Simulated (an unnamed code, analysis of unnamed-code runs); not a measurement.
## Does N_O go to the (101) surface of TiO2?

How does the energy of N_O change with depth under the (101) face of TiO2? Model: a cell of 108 host atoms with 1 O taken out and 1 N put in, a symmetric slab with vacuum.

Main program and level: unnamed code; plane-wave PAW DFT, PBEsol and LDA; a slab with vacuum, neutral defects.

Most raw output is cut from this account.

## 1. Set-up

The cell holds 108 atoms: 36 Ti, 71 O and 1 N. Its edges and angles: a = 11.348 Å, b = 11.003 Å, c = 22.000 Å, α = 90.0°, β = 90.0°, γ = 110.1°. It derives from TiO2 (space group I4_1/amd), repeated 3×2×1. Vacuum lies along c. Nearest the centre at fractional (0.574, 0.724, 0.710): N69 at 0.00 Å, Ti60 at 1.82 Å, Ti59 at 1.83 Å, O72 at 2.46 Å, O107 at 2.83 Å, O71 at 2.83 Å, O106 at 2.90 Å, O70 at 2.90 Å.

The cell's shortest repeat is 11.0 Å.

## 2. The clean slab

The slab is cut stoichiometric, symmetric and without a dipole, at the in-plane lattice of the database's bulk structure, and all its atoms relax. Miller indices refer to pymatgen's conventional standard cell, whose axes can be ordered otherwise than in the space-group symbol.

slab/input.yaml

```yaml
crystal:
  lattice:
    - [1.300348, 3.551999, 0.0]
    - [-5.501451, 0.0, 0.0]
    - [0.0, 0.0, 22.0]
  atoms:
    - { symbol: Ti, position: [0.3183005, 0.6366009, 0.3200023] }
    - { symbol: Ti, position: [0.6018058, 0.2036116, 0.3600018] }
    - { symbol: Ti, position: [0.4523217, 0.9046435, 0.4800003] }
    - { symbol: Ti, position: [0.735827, 0.4716541, 0.5199997] }
    - { symbol: Ti, position: [0.586343, 0.172686, 0.6399982] }
    - { symbol: Ti, position: [0.8698483, 0.7396966, 0.6799977] }
    - { symbol: O, position: [0.4224165, 0.8448329, 0.3931457] }
    - { symbol: O, position: [0.1389111, 0.2778223, 0.3531462] }
    - { symbol: O, position: [0.7811951, 0.5623902, 0.3268579] }
    - { symbol: O, position: [0.4976898, 0.9953796, 0.2868584] }
    - { symbol: O, position: [0.5564377, 0.1128754, 0.5531437] }
    - { symbol: O, position: [0.2729324, 0.5458648, 0.5131442] }
    - { symbol: O, position: [0.9152164, 0.8304327, 0.4868558] }
    - { symbol: O, position: [0.6317111, 0.2634221, 0.4468563] }
    - { symbol: O, position: [0.690459, 0.3809179, 0.7131416] }
    - { symbol: O, position: [0.4069536, 0.8139073, 0.6731421] }
    - { symbol: O, position: [0.0492376, 0.0984753, 0.6468538] }
    - { symbol: O, position: [0.7657323, 0.5314646, 0.6068543] }
basis:
  ecutwfc: 420
  xc_grid: 2
hamiltonian:
  xc: pbesol
  pseudopotentials: { kind: paw, paw: { folder: soft_1 }, xc_functional: pbe }
kpoints:
  mp_grid: { grid: [6, 4, 1] }
scf:
  occupations: { method: fermi_dirac, width: 0.01 }
  max_iter: 100
relax:
  f_tol: 0.01
  max_steps: 100
  random_displacement: { amplitude: 0.03, seed: 4398 }
output:
  forces: true
  eigenvalues: true
```

On the command line:

```console
dft run input.yaml --threads 32 --pin off --max-ram 84787MiB --backend cuda --events-out ev --progress --plain --runs-dir out --max-vram 78GiB
```

It took 9 s on 1 × NVIDIA GB200 with 32 threads of Arm Neoverse V2, shared host; peak memory 1.1 GiB; 74 s of CPU time.

The steps of the relaxation:

| step | energy less that of the first step (eV) | largest force component (eV/Å) |
| --- | --- | --- |
| 1 | 0.0000 | 3.7948 |
| 2 | -1.4432 | 2.0442 |
| 3 | -1.8946 | 1.1988 |
| 4 | -1.7743 | 1.8073 |
| 5 | -2.0723 | 0.3410 |
| 6 | -2.0949 | 0.2276 |
| 7 | -2.1036 | 0.0515 |
| 8 | -2.1009 | 0.1372 |
| 9 | -2.1051 | 0.0062 |

Relaxation steps 4, 8 were tried and not accepted.

The atoms that moved most (Å, from the sites as typed, ahead of the random displacement, the mean shift of all atoms taken out):

| atom | dx | dy | dz | length |
| --- | --- | --- | --- | --- |
| O10 | 0.321 | -0.117 | 0.060 | 0.347 |
| O15 | -0.321 | 0.117 | -0.060 | 0.347 |
| Ti5 | -0.194 | 0.071 | 0.172 | 0.268 |
| Ti2 | 0.194 | -0.071 | -0.172 | 0.268 |
| Ti6 | -0.062 | 0.022 | -0.242 | 0.251 |
| Ti1 | 0.062 | -0.023 | 0.242 | 0.251 |
| O9 | 0.181 | -0.066 | -0.126 | 0.230 |
| O16 | -0.181 | 0.066 | 0.125 | 0.230 |

The relaxed structure:

```xyz
18
Lattice="1.3003 3.5520 0.0000 -5.5015 0.0000 0.0000 0.0000 0.0000 22.0000" Properties=species:S:1:pos:R:3
Ti   -3.0346    1.1060    7.2802
Ti   -0.1524    2.0650    7.7464
Ti   -4.4354    1.6184   10.7154
Ti   -1.6084    2.5976   11.2808
Ti   -0.3898    2.1515   14.2498
Ti   -3.0091    3.1100   14.7159
O    -3.9577    1.4439    8.7563
O    -1.1708    0.4238    7.7267
O    -1.9054    2.7067    7.0634
O    -4.5166    1.6487    6.3688
O     0.0208    2.0012   12.2083
O    -2.6355    0.9596   11.2318
O    -3.4084    3.2566   10.7645
O    -0.5632    2.2151    9.7878
O    -1.5270    2.5677   15.6273
O    -4.1383    1.5095   14.9324
O    -0.6718    0.2405   14.2696
O    -2.0861    2.7722   13.2399
```

With the common shift taken out, atoms move by up to 0.35 Å from the bulk-cut sites, and by up to 0.24 Å along the normal.

On a dense mesh the slab's energy differs by under 1 meV an atom, so the sampling is kept; the layers are compared at one sampling, where most of this error should cancel, which was not tested.

## 3. Does the supercell reconstruct?

The clean supercell is relaxed from displaced atoms, since a reconstruction that only the larger cell allows would otherwise be counted to the defect.

pristine.relax/input.yaml

```yaml
crystal:
  lattice:
    - [3.901044, 10.655997, 0.0]
    - [-11.002902, 0.0, 0.0]
    - [0.0, 0.0, 22.0]
  atoms:
    - { symbol: Ti, position: [0.10379224, 0.31260371, 0.33091902] }
    - { symbol: Ti, position: [0.19378763, 0.08255584, 0.35210767] }
    - { symbol: Ti, position: [0.15187433, 0.4569605, 0.48706171] }
    - { symbol: Ti, position: [0.24376792, 0.23260653, 0.51276445] }
[... 98 atom lines left out ...]
    - { symbol: O, position: [0.9722829, 0.91812409, 0.48929546] }
    - { symbol: O, position: [0.87454224, 0.62488829, 0.44490147] }
    - { symbol: O, position: [0.90763069, 0.72421011, 0.71033393] }
    - { symbol: O, position: [0.80832685, 0.92633173, 0.67874537] }
    - { symbol: O, position: [0.68923939, 0.56905952, 0.64861597] }
    - { symbol: O, position: [0.92681949, 0.78182728, 0.60181249] }
basis:
  ecutwfc: 420
  xc_grid: 2
hamiltonian:
  xc: pbesol
  pseudopotentials: { kind: paw, paw: { folder: soft_1 }, xc_functional: pbe }
kpoints:
  mp_grid: { grid: [2, 2, 1] }
scf:
  occupations: { method: fermi_dirac, width: 0.01 }
  max_iter: 100
output:
  forces: true
relax:
  f_tol: 0.015
  max_steps: 80
  random_displacement: { amplitude: 0.05, seed: 4407 }
```

Wall time 9.8 s (1 × NVIDIA GB200 with 32 threads); peak memory 2 GiB.

Atoms end at most 0.00 Å from the small cell's positions, so the small cell's structure is at least a local minimum.

## 4. The defect, layer by layer

Each layer's defect is relaxed from random displacements. Layer 1 is shown in full.

layer1_M1.relax/input.yaml

```yaml
crystal:
  lattice:
    - [3.901044, 10.655997, 0.0]
    - [-11.002902, 0.0, 0.0]
    - [0.0, 0.0, 22.0]
  atoms:
    - { symbol: Ti, position: [0.10371533, 0.31243321, 0.33094005] }
    - { symbol: Ti, position: [0.19366132, 0.08236467, 0.35208739] }
    - { symbol: Ti, position: [0.15192686, 0.45698353, 0.48706211] }
    - { symbol: Ti, position: [0.24375467, 0.23256373, 0.51275131] }
    - { symbol: Ti, position: [0.20197242, 0.10720514, 0.64774182] }
    - { symbol: Ti, position: [0.29193864, 0.37712779, 0.66887988] }
    - { symbol: O, position: [0.13543837, 0.40756421, 0.39802406] }
    - { symbol: O, position: [0.03967417, 0.12032127, 0.35121581] }
    - { symbol: O, position: [0.25392509, 0.26308665, 0.32111466] }
    - { symbol: O, position: [0.15462248, 0.46513177, 0.28947256] }
    - { symbol: O, position: [0.18779494, 0.06475928, 0.55493257] }
    - { symbol: O, position: [0.09005666, 0.27142431, 0.51054233] }
    - { symbol: O, position: [0.30561698, 0.418114, 0.48927831] }
    - { symbol: O, position: [0.20785588, 0.12483253, 0.44489309] }
    - { symbol: O, position: [0.24105478, 0.2244425, 0.71034861] }
    - { symbol: O, position: [0.14172401, 0.42647924, 0.67869761] }
    - { symbol: O, position: [0.02265432, 0.0692594, 0.64861612] }
    - { symbol: O, position: [0.26024733, 0.28201254, 0.60180665] }
    - { symbol: Ti, position: [0.10371868, 0.81243478, 0.33095448] }
    - { symbol: Ti, position: [0.19368864, 0.58236212, 0.35206963] }
    - { symbol: Ti, position: [0.15191659, 0.95697124, 0.48706867] }
    - { symbol: Ti, position: [0.24378936, 0.73259021, 0.51275744] }
    - { symbol: Ti, position: [0.20199294, 0.60721761, 0.64774219] }
    - { symbol: Ti, position: [0.29194138, 0.87712335, 0.66889398] }
    - { symbol: O, position: [0.13543895, 0.90755751, 0.39803971] }
    - { symbol: O, position: [0.03967023, 0.62030612, 0.35121371] }
    - { symbol: O, position: [0.25392491, 0.76309424, 0.32111892] }
    - { symbol: O, position: [0.15459862, 0.96511785, 0.28948368] }
    - { symbol: O, position: [0.18784888, 0.56475451, 0.55493159] }
    - { symbol: O, position: [0.09006285, 0.77143549, 0.51054694] }
    - { symbol: O, position: [0.30562886, 0.9181495, 0.48931668] }
    - { symbol: O, position: [0.20788326, 0.62483792, 0.44490201] }
    - { symbol: O, position: [0.24103774, 0.72442919, 0.71036333] }
    - { symbol: O, position: [0.14172928, 0.9264766, 0.67871182] }
    - { symbol: O, position: [0.02266459, 0.56927472, 0.64860157] }
    - { symbol: O, position: [0.26026312, 0.78200472, 0.60181678] }
    - { symbol: Ti, position: [0.43704318, 0.3124338, 0.33093545] }
    - { symbol: Ti, position: [0.52700564, 0.08237855, 0.35207683] }
    - { symbol: Ti, position: [0.4852288, 0.45696477, 0.48706769] }
    - { symbol: Ti, position: [0.57709012, 0.23255914, 0.51275687] }
    - { symbol: Ti, position: [0.53530262, 0.10721067, 0.64775046] }
    - { symbol: Ti, position: [0.62528057, 0.37713353, 0.66887389] }
    - { symbol: O, position: [0.46875927, 0.40755957, 0.39801912] }
    - { symbol: O, position: [0.37301281, 0.12032599, 0.35121144] }
    - { symbol: O, position: [0.58727375, 0.26308982, 0.32109832] }
    - { symbol: O, position: [0.48794399, 0.46512508, 0.28946397] }
    - { symbol: O, position: [0.52115313, 0.0647428, 0.55492904] }
    - { symbol: O, position: [0.42337478, 0.27140984, 0.51053493] }
[... 6 lines left out ...]
    - { symbol: Ti, position: [0.43704935, 0.81244619, 0.33094218] }
    - { symbol: Ti, position: [0.52701037, 0.58235187, 0.3520724] }
    - { symbol: Ti, position: [0.48525307, 0.95697011, 0.48706634] }
    - { symbol: Ti, position: [0.5771228, 0.73258445, 0.51276195] }
    - { symbol: Ti, position: [0.53531113, 0.60720015, 0.64774406] }
    - { symbol: Ti, position: [0.62528709, 0.87713103, 0.66887863] }
[... 8 lines left out ...]
    - { symbol: "N", position: [0.57443659, 0.72443703, 0.71035118] }
[... 3 lines left out ...]
    - { symbol: Ti, position: [0.77038442, 0.31244635, 0.33093526] }
    - { symbol: Ti, position: [0.86033159, 0.08236923, 0.35207311] }
    - { symbol: Ti, position: [0.81856147, 0.45694293, 0.48706508] }
    - { symbol: Ti, position: [0.91044747, 0.23257703, 0.51275204] }
    - { symbol: Ti, position: [0.86864019, 0.10722018, 0.64773783] }
    - { symbol: Ti, position: [0.95861478, 0.37714443, 0.66886784] }
[... 12 lines left out ...]
    - { symbol: Ti, position: [0.7703578, 0.81243315, 0.33094821] }
    - { symbol: Ti, position: [0.86035441, 0.58237776, 0.35207474] }
    - { symbol: Ti, position: [0.81858248, 0.95696902, 0.48706621] }
    - { symbol: Ti, position: [0.91045448, 0.73257482, 0.51274034] }
    - { symbol: Ti, position: [0.86865528, 0.6072128, 0.6477279] }
    - { symbol: Ti, position: [0.95860421, 0.87712572, 0.66887626] }
[... 4 lines left out ...]
    - { symbol: O, position: [0.85450815, 0.56475445, 0.55491447] }
    - { symbol: O, position: [0.75671774, 0.77143496, 0.51054608] }
    - { symbol: O, position: [0.97228535, 0.9181175, 0.48928421] }
    - { symbol: O, position: [0.87451906, 0.62483126, 0.44488882] }
    - { symbol: O, position: [0.90770305, 0.72442011, 0.71034204] }
    - { symbol: O, position: [0.80839508, 0.92648537, 0.6787039] }
    - { symbol: O, position: [0.68931253, 0.56924432, 0.64858643] }
    - { symbol: O, position: [0.92690147, 0.78200209, 0.60179949] }
basis:
  ecutwfc: 420
  xc_grid: 2
hamiltonian:
  xc: pbesol
  pseudopotentials: { kind: paw, paw: { folder: soft_1 }, xc_functional: pbe }
kpoints:
  mp_grid: { grid: [2, 2, 1] }
magnetization:
  spin_polarized: true
  initial_magnetization: 1
  spin_locking: { lock_magnetization: hard }
scf:
  occupations: { method: fermi_dirac, width: 0.01 }
  max_iter: 80
output:
  forces: true
relax:
  f_tol: 0.03
  max_steps: 90
  random_displacement: { amplitude: 0.05, seed: 4399 }
```

Elapsed: 29 s, on 1 × NVIDIA GB200 with 32 threads; peak memory 2.8 GiB.

Relaxation path:

| step | energy less that of the first step (eV) | largest force component (eV/Å) |
| --- | --- | --- |
| 1 | 0.0000 | 2.8337 |
| 2 | -2.0958 | 1.2586 |
| 3 | -2.1658 | 1.1071 |
| 4 | -2.3489 | 2.1568 |
| 5 | -2.7106 | 0.7194 |
| 6 | -2.7430 | 0.4594 |
| 7 | -2.7583 | 0.0711 |
| 8 | -2.7592 | 0.0266 |

The atoms that moved most (Å, from the sites as typed, ahead of the random displacement, the mean shift of all atoms taken out):

| atom | dx | dy | dz | length |
| --- | --- | --- | --- | --- |
| N69 | -0.006 | 0.000 | 0.095 | 0.095 |
| O107 | -0.038 | 0.009 | 0.068 | 0.079 |
| O71 | -0.037 | 0.018 | 0.065 | 0.076 |
| O52 | 0.034 | -0.014 | -0.040 | 0.054 |
| O89 | -0.044 | 0.018 | 0.008 | 0.049 |
| Ti60 | -0.030 | 0.012 | -0.032 | 0.045 |
| O65 | 0.020 | -0.006 | -0.028 | 0.035 |
| O72 | 0.032 | -0.010 | -0.008 | 0.034 |

Neighbours of N69 at the end:

| atom | distance (Å) |
| --- | --- |
| Ti60 | 1.911 |
| Ti59 | 1.917 |
| O72 | 2.552 |
| O71 | 2.818 |
| O107 | 2.819 |
| O106 | 2.916 |
| O70 | 2.917 |
| O52 | 3.230 |

All relaxations:

| layer | depth (Å) | moment (μB) | outcome | structures computed | largest displacement from the input (Å) | time |
| --- | --- | --- | --- | --- | --- | --- |
| 1 | 0.00 | 1 | converged | 8 | 0.09 | 29 s |
| 2 | 0.70 | 1 | converged | 9 | 0.11 | 34 s |
| 3 | 1.36 | 1 | converged | 9 | 0.11 | 29 s |
| 4 | 2.39 | 1 | converged | 8 | 0.09 | 30 s |

The relaxation ends 26 meV an atom lower than the displaced start, with a largest force component of 0.027 eV/Å.

[end of part 1 of 2]

[Logs are printed without paths, hosts, clocks, repeated set-up lines and the standing remarks that a program may print on its own settings, such as how far it seeks lower states.]

[Hosts, paths, dates, database ids (printed as entryN), source tags and the programs' standing remarks are cut or masked in the printed files.]

[Maps of the electrostatic potential energy from the unnamed code leave out the sawtooth potential of an applied field or a dipole correction, so their vacuum need not be flat.]
